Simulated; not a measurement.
This Ti2C structure is the end of a relaxation. The cell was found from a structure generator's guess, not taken from experiment.

All numbers below come from DFT PBE, scalar-relativistic, plane waves, PAW. Cutoff 420 eV, Γ-centred mesh, Gaussian smearing, no spin polarisation.

```cif
data_structure
_symmetry_space_group_name_H-M 'P 1'
_symmetry_Int_Tables_number 1
_cell_length_a 3.0572
_cell_length_b 3.0572
_cell_length_c 4.1985
_cell_angle_alpha 90.000
_cell_angle_beta 90.000
_cell_angle_gamma 90.000
_cell_volume 39.24
loop_
_atom_site_label
_atom_site_type_symbol
_atom_site_fract_x
_atom_site_fract_y
_atom_site_fract_z
_atom_site_occupancy
Ti1 Ti 0.00000 0.00000 0.00000 1
Ti2 Ti 0.50000 0.50000 0.50000 1
C1 C 0.00000 0.00000 0.50000 1
```

The zero of energy is the elements' standard structures at the same level; no fitted shifts are applied.

(1) What space group does it have?

(2) What is its formation energy per atom?

(3) Is it a metal?

(4) From what recipe could a structure generator have reached it?

Answers

(1) P4/mmm (No. 123). Conventional cell: a = 3.057 Å, c = 4.199 Å. Ti on its first site has 2 C at 2.10 Å and 12 Ti at 3.01–3.06 Å; around Ti on its second site lie 4 C at 2.16 Å and 12 Ti at 3.01–3.06 Å; C is surrounded by 6 Ti at 2.10–2.16 Å.

(2) −0.51 eV/atom. Whether it is stable depends on the other phases of the system, which aren't compared here.

(3) Yes, bands cross the Fermi level on the 16×16×12 mesh.

(4) One such recipe: ordered vacancies on the anion sites of rock salt (P4/mmm, No. 123). Other recipes can lead to the same cell.

The last run used a 16×16×12 mesh (in the run's order of axes) for its 3-atom cell and Gaussian smearing of 0.10 eV. The reference form of C is held partly by dispersion forces, which this level lacks. Symmetry constrained the relaxation, so the result can be a saddle point.

Wall times with 3 atoms in the input, where recorded: PBE single point (2 runs), 3 to 5.2 s each; PBE cell relaxation (2 runs), 7 to 49 s each. They ran on one thread of Arm Neoverse V2. Launch command: `dft run input.yaml --threads 1 --pin off --max-ram 2048MiB --backend cpu --events-out ev --progress --plain --runs-dir out`. Each time covers all that its run computed. The hosts were shared, so the times are rough. The program was a development build.
